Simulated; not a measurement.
# Which arrangement of a defect in wurtzite GaN is lowest?

Calculated with an electronic-structure code (density functional theory, PAW, plane waves); no spin–orbit coupling unless a column names it. Supercell Ga47N47, charge 0, a = 9.548 Å, b = 11.025 Å, c = 10.371 Å, α = 90.00°, β = 90.00°, γ = 90.00°, the single k point (¼, ¼, ¼) without its symmetry partners. All starts hold the same atoms, so total energies compare directly. Each was relaxed with PBEsol in a fixed cell; other functionals are single points on PBEsol atoms.

Starts (places in fractions of the cell):
- start 1: a Ga vacancy and a N vacancy, 3.73 Å apart on the ideal sites at (0.500, 0.417, 0.500; 0.333, 0.167, 0.688)
- start 2: a Ga vacancy and a N vacancy, 8.03 Å apart on the ideal sites at (0.500, 0.417, 0.500; 0.000, 0.833, 0.938)
- start 3: a Ga vacancy and a N vacancy, 3.23 Å apart on the ideal sites at (0.500, 0.417, 0.500; 0.500, 0.417, 0.188)
- start 4: a Ga vacancy and a N vacancy, 1.95 Å apart on the ideal sites at (0.500, 0.417, 0.500; 0.500, 0.417, 0.688)

Problem. Which start is likely to end lowest, and by about how much?

Solution. PBEsol: start 4, by 0.51 eV over the next; r²SCAN: start 4, by 0.72 eV over the next; HSE06: start 3, by 1.34 eV over the next of those run.

```tsv
start	PBEsol energy above the lowest (eV)	r²SCAN energy above the lowest (eV)	HSE06 energy above the lowest (eV)	moment (μB; PBEsol, HSE06)	nearest atoms at the end (Å)
start 1	1.56	1.70	1.34	2.0; 2.0	N 2.09, N 2.10, N 2.13, N 2.14
start 2	1.67	1.87	–	2.0; –	N 2.11, N 2.12, N 2.13, N 2.13
start 3	0.51	0.72	0.00	0 (no spin)	N 2.07, N 2.07, N 2.09, N 2.44
start 4	0.00	0.00	–	2.0; –	N 2.11, N 2.11, N 2.11, Ga 3.11
```

The functionals didn't all run on the same starts, so their winners can't be compared. By HSE06 the Boltzmann weight of the second against the lowest is about 2e-07 at 1000 K, before site counts and vibrations. Start 3 ran without spin and the others with it, so the order mixes two treatments.

Nearest atoms count from the first placed atom, else from the first vacant site. Each end is a point of small forces, not tested as a minimum, and a lower structure may exist that no start reached.

Wall times with 94 atoms in the input: r2SCAN single point (4 runs), 4.4 to 7.8 s each; PBEsol relaxation (4 runs), 6.6 to 11 s each; HSE06 single point (2 runs), 36 to 77 s each. They ran on one NVIDIA GB200 GPU, with 8 threads of Arm Neoverse V2. Launch command: `dft run in.yaml --threads 8 --pin off --max-ram 118750MiB --runs-dir r --events-out ev --progress --plain --backend cuda --devices 0, --max-vram 170GiB`. The times give a sense of scale, and aren't a controlled comparison. The hosts were shared, so the times are rough. The program was a development build.
